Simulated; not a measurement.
GaF:

```
Ga F
1.0
     2.88766    0.00000    0.00000
     0.00000    2.88766    0.00000
     0.00000    0.00000    3.91613
Ga F
1 1
Direct
  0.00000 0.00000 0.00000
  0.50000 0.50000 0.50000
```

The cell was built by a generator and needn't be a form met in nature.

* Program: an electronic-structure code
* Task: relaxation of cell and atoms
* Functional: HSE03
* Potentials or basis: built-in PAW
* Cutoff: 420 eV (not typed: the program's choice for these potentials)
* k mesh: 5 × 5 × 4
* Occupations: fermi-dirac, width 0.05 eV
* Spin: no spin polarisation

At the start: volume 16.33 Å³/atom.

Task: How do energy, volume and symmetry change on relaxing?

Result: It ends after 12 steps and the volume is 15.69 Å³/atom (-3.9 %); space group P4/mmm (No. 123, to 0.05 Å).

The path:
| step | energy change (eV) | largest force (eV/Å) | volume (Å³) |
| --- | --- | --- | --- |
| 1 | 0.0000 | 0.0000 | 32.65 |
| 2 | -0.1257 | 0.0000 | 31.18 |
| 3 | -0.1980 | 0.0000 | 30.13 |
| 4 | -0.2374 | 0.0000 | 30.32 |
| 5 | -0.2430 | 0.0000 | 30.98 |
| 6 | -0.2432 | 0.0000 | 30.90 |
| 7 | -0.2515 | 0.0000 | 30.90 |
| 8 | -0.2533 | 0.0000 | 31.20 |
| 9 | -0.2532 | 0.0000 | 31.33 |
| 10 | -0.2541 | 0.0000 | 31.33 |
| 11 | -0.2541 | 0.0000 | 31.37 |
| 12 | -0.2542 | 0.0000 | 31.37 |

Final structure:
```
Ga F
1.0
     3.12251    0.00000    0.00000
     0.00000    3.12251    0.00000
     0.00000    0.00000    3.21756
Ga F
1 1
Direct
  0.00000 0.00000 0.00000
  0.50000 0.50000 0.50000
```

Caveat: the k mesh is coarse (spacing up to 0.44 Å⁻¹), so the values aren't converged, least of all with exact exchange; the plane-wave basis is chosen anew once the cell has moved, so the energies of steps on either side of that aren't comparable; the PAW data sets come from PBE, with cores solved anew for the run's functional, which leaves a small shift of forces and pressure.

Time and hardware: the HSE03 cell relaxation behind this (2 atoms in its input) took 98 s of wall time on one NVIDIA H100 GPU, with 2 threads of AMD EPYC 7R13 (Zen 3). The host was shared, and the program was a development build.
